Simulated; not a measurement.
GdCo2B2, relaxation

input.yaml:

```yaml
crystal:
  lattice:
    - [-0.063168, 3.654949, 0.01972]
    - [3.671366, -0.063168, 0.052358]
    - [1.73538, 1.770009, -4.620659]
  atoms:
    - { symbol: Gd, position: [0.030469, 0.97399, 0.956764], spin: 7.0 }
    - { symbol: Co, position: [0.719088, 0.218817, 0.514513], spin: 3.0 }
    - { symbol: Co, position: [0.274463, 0.757999, 0.511318], spin: 3.0 }
    - { symbol: B, position: [0.378545, 0.396316, 0.20164] }
    - { symbol: B, position: [0.606382, 0.590559, 0.762288] }
kpoints:
  mp_grid: { grid: [5, 5, 4], shift: [0.0, 0.0, 0.5] }
magnetization:
  spin_polarized: true
scf:
  occupations: { method: fermi_dirac }
  lower_state_search: "off"
hamiltonian:
  pseudopotentials: { kind: paw }
  xc: pbe
  hubbard:
    projectors: all-electron-ortho-atomic
    sites:
      - { species: Co, l: d, u_eff: 2.88 }
      - { species: Gd, l: f, u_eff: 6.21 }
basis:
  ecutwfc: 420
  fft_grid_basis: typed
relax:
  max_steps: 40
output:
  forces: true
  stress: true
  eigenvalues: true
  populations: true
  elf: true
  write_potential: true
  volumetric_format: npy
  dos:
    e_range: [-12, 8]
    de: 0.05
    projected: { site_lists: { B: [B], Co: [Co], Gd: [Gd] } }
  bader: false
checkpoint:
  read: saved_state
```

Launch command:

```bash
dft run input.yaml --threads 2 --pin off --max-ram 4096MiB --backend cpu --events-out ev --progress --plain --runs-dir out
```

Origin of the cell: a strained cell with displaced atoms, so it need not be a known compound.

The smearing width isn't typed, so it takes its default of 0.1 eV.

The saved state is a converged single point of the same cell. Its moments changed on the way.

Steps:

| step | ΔF (meV/atom) | max force component (eV/Å) | SCF iterations | step was |
| --- | --- | --- | --- | --- |
| 1 | 0.0 | 2.425 | 16 | accepted |
| 2 | -109.9 | 0.822 | 106 | accepted |
| 3 | -133.8 | 0.476 | 20 | accepted |
| 4 | -138.2 | 0.446 | 17 | accepted |
| 5 | -143.8 | 0.189 | 15 | accepted |
| 6 | -144.8 | 0.182 | 18 | accepted |
| 7 | -145.5 | 0.040 | 8 | accepted |
| 8 | -145.9 | 0.086 | 26 | accepted |
| 9 | -146.3 | 0.080 | 26 | accepted |
| 10 | -146.7 | 0.104 | 21 | accepted |
| 11 | -147.1 | 0.068 | 8 | accepted |
| 12 | -147.3 | 0.022 | 15 | accepted |
| 13 | -147.3 | 0.024 | 16 | accepted |
| 14 | -147.3 | 0.014 | 18 | accepted |
| 15 | -147.3 | 0.006 | 11 | accepted |

Step 1, with forces in eV/Å:

```xyz
5
Lattice="-0.063 3.655 0.020 3.671 -0.063 0.052 1.735 1.770 -4.621" Properties=species:S:1:pos:R:3:forces:R:3 pbc="T T T" step=1
Gd    5.234    1.743   -4.369    1.147   -0.576   -2.425
Co    1.651    3.525   -2.352    0.656    1.053    1.906
Co    3.653    1.860   -2.318   -1.308   -1.389    2.025
B     1.781    1.715   -0.903   -0.357    0.394   -0.533
B     3.453    3.528   -3.479   -0.138    0.518   -0.973
```

Step 2, with forces in eV/Å:

```xyz
5
Lattice="-0.063 3.655 0.020 3.671 -0.063 0.052 1.735 1.770 -4.621" Properties=species:S:1:pos:R:3:forces:R:3 pbc="T T T" step=2
Gd    5.315    1.703   -4.542    0.098   -0.158   -0.333
Co    1.652    3.555   -2.266    0.572    0.600    0.572
Co    3.616    1.838   -2.247   -0.699   -0.822    0.621
B     1.742    1.753   -0.896   -0.015    0.059   -0.045
B     3.447    3.523   -3.471    0.046    0.321   -0.816
```

Step 3, with forces in eV/Å:

```xyz
5
Lattice="-0.063 3.655 0.020 3.671 -0.063 0.052 1.735 1.770 -4.621" Properties=species:S:1:pos:R:3:forces:R:3 pbc="T T T" step=3
Gd    5.342    1.695   -4.521   -0.024   -0.007   -0.476
Co    1.693    3.593   -2.235   -0.113    0.078    0.149
Co    3.520    1.751   -2.217    0.374    0.007    0.080
B     1.750    1.785   -0.902   -0.189   -0.067    0.420
B     3.467    3.549   -3.547   -0.048   -0.011   -0.173
```

Step 4, with forces in eV/Å:

```xyz
5
Lattice="-0.063 3.655 0.020 3.671 -0.063 0.052 1.735 1.770 -4.621" Properties=species:S:1:pos:R:3:forces:R:3 pbc="T T T" step=4
Gd    5.331    1.686   -4.593    0.010    0.036    0.446
Co    1.696    3.606   -2.217   -0.061   -0.008   -0.256
Co    3.542    1.755   -2.202    0.152   -0.003   -0.282
B     1.739    1.778   -0.863   -0.105   -0.023    0.323
B     3.465    3.547   -3.547    0.004   -0.001   -0.231
```

Step 5, with forces in eV/Å:

```xyz
5
Lattice="-0.063 3.655 0.020 3.671 -0.063 0.052 1.735 1.770 -4.621" Properties=species:S:1:pos:R:3:forces:R:3 pbc="T T T" step=5
Gd    5.329    1.690   -4.570    0.003    0.002    0.110
Co    1.694    3.607   -2.225    0.029   -0.030   -0.073
Co    3.558    1.750   -2.215    0.048    0.024   -0.062
B     1.729    1.778   -0.832   -0.049    0.002    0.189
B     3.461    3.547   -3.580   -0.031    0.001   -0.164
```

Step 6, with forces in eV/Å:

```xyz
5
Lattice="-0.063 3.655 0.020 3.671 -0.063 0.052 1.735 1.770 -4.621" Properties=species:S:1:pos:R:3:forces:R:3 pbc="T T T" step=6
Gd    5.327    1.691   -4.560   -0.033    0.001   -0.029
Co    1.703    3.606   -2.230    0.080   -0.087    0.025
Co    3.573    1.747   -2.221    0.009    0.013    0.014
B     1.716    1.780   -0.783   -0.019    0.051   -0.182
B     3.452    3.548   -3.628   -0.038    0.022    0.171
```

Step 7, with forces in eV/Å:

```xyz
5
Lattice="-0.063 3.655 0.020 3.671 -0.063 0.052 1.735 1.770 -4.621" Properties=species:S:1:pos:R:3:forces:R:3 pbc="T T T" step=7
Gd    5.324    1.692   -4.560    0.002    0.002   -0.006
Co    1.706    3.599   -2.229    0.040   -0.031    0.009
Co    3.573    1.750   -2.220    0.012   -0.025    0.006
B     1.717    1.782   -0.804   -0.024    0.037    0.012
B     3.451    3.549   -3.609   -0.030    0.017   -0.021
```

Step 8, with forces in eV/Å:

```xyz
5
Lattice="-0.063 3.655 0.020 3.671 -0.063 0.052 1.735 1.770 -4.621" Properties=species:S:1:pos:R:3:forces:R:3 pbc="T T T" step=8
Gd    5.319    1.700   -4.562    0.001   -0.006    0.065
Co    1.723    3.577   -2.228    0.023    0.002   -0.019
Co    3.592    1.731   -2.221   -0.086   -0.046    0.008
B     1.699    1.798   -0.797    0.058    0.045   -0.001
B     3.440    3.567   -3.613    0.004    0.005   -0.053
```

Step 9, with forces in eV/Å:

```xyz
5
Lattice="-0.063 3.655 0.020 3.671 -0.063 0.052 1.735 1.770 -4.621" Properties=species:S:1:pos:R:3:forces:R:3 pbc="T T T" step=9
Gd    5.318    1.703   -4.556    0.010    0.012    0.081
Co    1.726    3.566   -2.226    0.011    0.007   -0.048
Co    3.590    1.720   -2.218   -0.061   -0.040   -0.024
B     1.700    1.810   -0.798    0.034    0.006    0.016
B     3.437    3.574   -3.623    0.005    0.015   -0.024
```

Step 10, with forces in eV/Å:

```xyz
5
Lattice="-0.063 3.655 0.020 3.671 -0.063 0.052 1.735 1.770 -4.621" Properties=species:S:1:pos:R:3:forces:R:3 pbc="T T T" step=10
Gd    5.321    1.717   -4.536    0.015    0.018    0.104
Co    1.735    3.534   -2.231   -0.054    0.066   -0.003
Co    3.585    1.684   -2.218    0.010    0.042   -0.020
B     1.704    1.839   -0.794   -0.020   -0.097   -0.055
B     3.428    3.600   -3.643    0.049   -0.028   -0.025
```

Step 11, with forces in eV/Å:

```xyz
5
Lattice="-0.063 3.655 0.020 3.671 -0.063 0.052 1.735 1.770 -4.621" Properties=species:S:1:pos:R:3:forces:R:3 pbc="T T T" step=11
Gd    5.325    1.712   -4.526   -0.018    0.015   -0.010
Co    1.725    3.552   -2.230   -0.003   -0.031    0.008
Co    3.575    1.700   -2.219    0.068   -0.023    0.012
B     1.711    1.822   -0.803   -0.057   -0.007   -0.003
B     3.435    3.586   -3.643    0.010    0.045   -0.007
```

Step 12, with forces in eV/Å:

```xyz
5
Lattice="-0.063 3.655 0.020 3.671 -0.063 0.052 1.735 1.770 -4.621" Properties=species:S:1:pos:R:3:forces:R:3 pbc="T T T" step=12
Gd    5.320    1.716   -4.520    0.014   -0.008   -0.008
Co    1.732    3.545   -2.228   -0.022    0.013   -0.016
Co    3.586    1.694   -2.218    0.001    0.004    0.003
B     1.699    1.824   -0.806    0.011   -0.007    0.015
B     3.435    3.594   -3.649   -0.004   -0.001    0.006
```

Step 13, with forces in eV/Å:

```xyz
5
Lattice="-0.063 3.655 0.020 3.671 -0.063 0.052 1.735 1.770 -4.621" Properties=species:S:1:pos:R:3:forces:R:3 pbc="T T T" step=13
Gd    5.322    1.714   -4.525   -0.004    0.005    0.024
Co    1.729    3.548   -2.230   -0.002    0.000   -0.006
Co    3.585    1.696   -2.217    0.000   -0.009   -0.004
B     1.700    1.822   -0.804    0.006    0.002   -0.002
B     3.435    3.592   -3.645    0.000    0.001   -0.011
```

Step 15, with forces in eV/Å:

```xyz
5
Lattice="-0.063 3.655 0.020 3.671 -0.063 0.052 1.735 1.770 -4.621" Properties=species:S:1:pos:R:3:forces:R:3 pbc="T T T" step=15
Gd    5.322    1.715   -4.522   -0.001    0.001    0.006
Co    1.729    3.547   -2.229   -0.003   -0.002   -0.005
Co    3.585    1.695   -2.217    0.001   -0.001   -0.001
B     1.701    1.822   -0.805   -0.001    0.004    0.000
B     3.435    3.593   -3.648    0.003   -0.001    0.000
```

```
Free energy lowered by                                  : 147.3 meV/atom
Final pressure                                          : -2.19 GPa
Relaxation steps listed                                 : 15
Site moments at the end (small spheres, which read low) : Gd1 +7.0, Co2 +1.7, Co3 +1.7 μB
Total moment                                            : 10.49 μB
```

Caveats: no spin-orbit coupling, though heavy elements are present; the SCF threshold is looser than advised for a stress; the k mesh is coarse if the cell is a metal; the magnetic state was chosen at the start cell and may not be the lowest after relaxing; the program can leave such a cell on a higher state.

It ran for 15 min on 2 threads of Arm Neoverse V1, with other jobs on the host, peak memory 1 GiB, from a saved density.
